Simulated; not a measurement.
BeS (zincblende), relaxed with r2SCAN in a PAW code. Space group F-43m (No. 216), cubic; conventional cell a = 4.869 Å, 14.43 Å³ an atom. Be is surrounded by 4 S at 2.11 Å; S is surrounded by 4 Be at 2.11 Å.

The axes x, y and z are those of this cell:
```xyz
2
Lattice="0.0000 2.4343 2.4343 2.4343 0.0000 2.4343 2.4343 2.4343 0.0000" Properties=species:S:1:pos:R:3 pbc="T T T"
Be    0.0000    0.0000    0.0000
S     1.2172    1.2172    1.2172
```

Unstrained: PBE gives an indirect gap of 3.135 eV, from Γ to X; the least direct gap is 5.617 eV at Γ–K (0.10 of the way from Γ). The r2SCAN gap is indirect, 3.589 eV (Γ to X), below the direct gap of 6.234 eV at Γ. HSE06 gives an indirect gap of 4.085 eV, from Γ to X; the least direct gap is 6.804 eV at Γ–K (0.10 of the way from Γ). Meshes: PBE 10×10×10, r2SCAN 10×10×10, HSE06 6×6×6. Strains are changes of length per length. After each strain the atoms were relaxed again with r2SCAN within the symmetry that the strain leaves, so tilts or polar shifts that break it weren't tested; points keep the names that they have in the unstrained zone. The values are computed, spin-unpolarised, and not measurements.

Task: Apply uniaxial +2.56 % along x, other directions held. How far does the gap move, against the unstrained cell?

Result: PBE: the gap goes from 3.135 to 3.082 eV (-0.053 eV); with r2SCAN the top three valence levels at Γ, degenerate before, become 2+1 from the top over 143 meV. r2SCAN: the gap goes from 3.589 to 3.532 eV (-0.057 eV). HSE06: the gap goes from 4.085 to 4.030 eV (-0.055 eV). The r2SCAN energy rises by 4.8 meV an atom.

Task: Apply epitaxial -5.2 % in the plane normal to [111], free normal strain +2.02 %. How far does the gap move, against the unstrained cell?

Result: PBE: the gap goes from 3.135 to 2.590 eV (-0.545 eV); with r2SCAN the top three valence levels at Γ, degenerate before, become 2+1 from the top over 780 meV. r2SCAN: the gap goes from 3.589 to 3.023 eV (-0.566 eV). HSE06: the gap goes from 4.085 to 3.520 eV (-0.565 eV). The r2SCAN energy rises by 65.2 meV an atom.

Task: One strain changed the r2SCAN stress by xx -11.76, yy -11.76, zz -11.76 GPa (compression positive) and the gap by +0.297 eV (PBE), +0.295 eV (r2SCAN), +0.301 eV (HSE06). Which kind of strain was it, and roughly how large?

Result: Isotropic +5.64 % on every length. The pattern of the stress gives the kind; the size needs the stiffness, so it is an estimate.

The meshes of the hybrids are coarse, so their gaps aren't converged to the digits shown.

The splittings at Γ are without spin-orbit coupling, which regroups them where it is of like size or larger.

Wall times with 2 atoms in the input: PBE single point (4 runs), 0.64 to 1.9 s each; r2SCAN single point (4 runs), 1.4 to 4.3 s each; HSE06 single point (4 runs), 12 to 37 s each. They ran on 2 to 4 threads (processor not recorded). Launch command of the longest: `dft run input.yaml --threads 2 --pin off --max-ram 2211MiB --backend cpu --events-out ev --progress --plain --runs-dir out`. This isn't a like-for-like benchmark. The program was a development build.
